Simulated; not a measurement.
Level: LDA, no spin polarisation; 420 eV; 7×7×4 Γ-centred mesh; tetrahedron occupations; fixed geometry.

Computed maps in the lattice plane spanned by b (left to right, 4.44 Å, 13 points from zero) and c (bottom to top, 6.60 Å, 20 points from zero), 90° apart, at height 0.000 along a. The fields are smooth PAW ones with compensation charges, not the true ones near nuclei.

Valence density. Digits on a logarithmic scale: 0 up to 0.03 e/Å³, each further digit a factor of 1.6, 9 from 1.3 e/Å³ up:
```
7897433334798
9986444444689
8765445544567
5544455554445
3334455554433
5544455554445
8765445544567
9986444444689
7897433334798
5797532235797
7897433334798
9986444444689
8765445544567
5544455554445
3334455554433
5544455554445
8765445544567
9986444444689
7897433334798
5797532235797
```

ELF. Ten even steps from '0' (0.00) to '9' (0.85):
```
0498212212894
9995125521599
9962268862269
3211588885112
0002688886200
3211588885112
9962268862269
9995125521599
0498212212894
0199201102991
0498212212894
9995125521599
9962268862269
3211588885112
0002688886200
3211588885112
9962268862269
9995125521599
0498212212894
0199201102991
```

Q: The cell is BaTe. Which atoms lie within 0.2 Å of this plane, and where (fractions of b and c)?

A: Ba at (0.00, 0.00), Ba at (0.00, 0.50). The whole cell:
```yaml
crystal:
  lattice:
    - [4.43871, 0.00000, 0.00000]
    - [-2.21935, 3.84403, 0.00000]
    - [0.00000, 0.00000, 6.60082]
  atoms:
    - { symbol: Ba, position: [0.00000, 0.00000, 0.00000] }
    - { symbol: Ba, position: [0.00000, 0.00000, 0.50000] }
    - { symbol: Te, position: [0.33333, 0.66667, 0.25000] }
    - { symbol: Te, position: [0.66667, 0.33333, 0.75000] }
```

Origin: a known structure type with other elements, at an estimated volume, so it need not be a known compound. Caveats: empty levels are not fully converged; atoms or cell far from equilibrium.

Time and hardware: the run behind this (4 atoms in its input) took 41 s on one thread (processor not recorded). The program was a development build.
